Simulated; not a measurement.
**Structures of CaBi₂: which is lowest?**

Plane-wave DFT with scalar-relativistic PAW potentials, cutoff 420 eV, Γ-centred meshes chosen by cell and gap, Gaussian smearing with energies taken to zero width. Every cell was relaxed (cell and atoms) in a run of its own, within the symmetry of its start. Functional: PBE.

Relaxed structures (starts from databases or built by putting these elements on another compound's sites):
A. Immm, 3 atoms in the computed cell, a = 5.733 Å, b = 5.937 Å, c = 6.481 Å; sites (symmetry × multiplicity) Ca mmm × 2, Bi mm2 × 4; start: built
B. P6_422, 9 atoms in the computed cell, a = 6.134 Å, c = 8.605 Å; sites (symmetry × multiplicity) Ca 222 × 3, Bi ..2 × 6; start: built

Problem. Rank them by energy. Could pressure change the order?

Solution.
| structure | group | E − E(lowest) (meV/atom) | V (Å³/atom) | gap on mesh (eV) |
| --- | --- | --- | --- | --- |
| B | P6_422 | 0.0 | 31.15 | 0.00 |
| A | Immm | 153 | 36.77 | 0.00 |

B is lowest, 153 meV/atom under A. The lowest is also the densest of these, so pressure wouldn't bring one of the others in at first order. Other structures may lie lower than all of these, and vibrations aren't counted.

Spin-orbit coupling is left out, which matters for the bands of heavy elements. For Tl, Pb and Bi spin-orbit coupling shifts energies too.

Of two timed runs behind this (PBE cell relaxation; inputs of 3 to 9 atoms), the shorter needed 5.2 min of wall time and the longer 7.2 min, on one thread of Arm Neoverse V1. Launch command: `dft run input.yaml --threads 1 --pin off --max-ram 2560MiB --backend cpu --events-out ev --progress --plain --runs-dir out`. The hosts were shared, so the times are rough. The program was a development build.
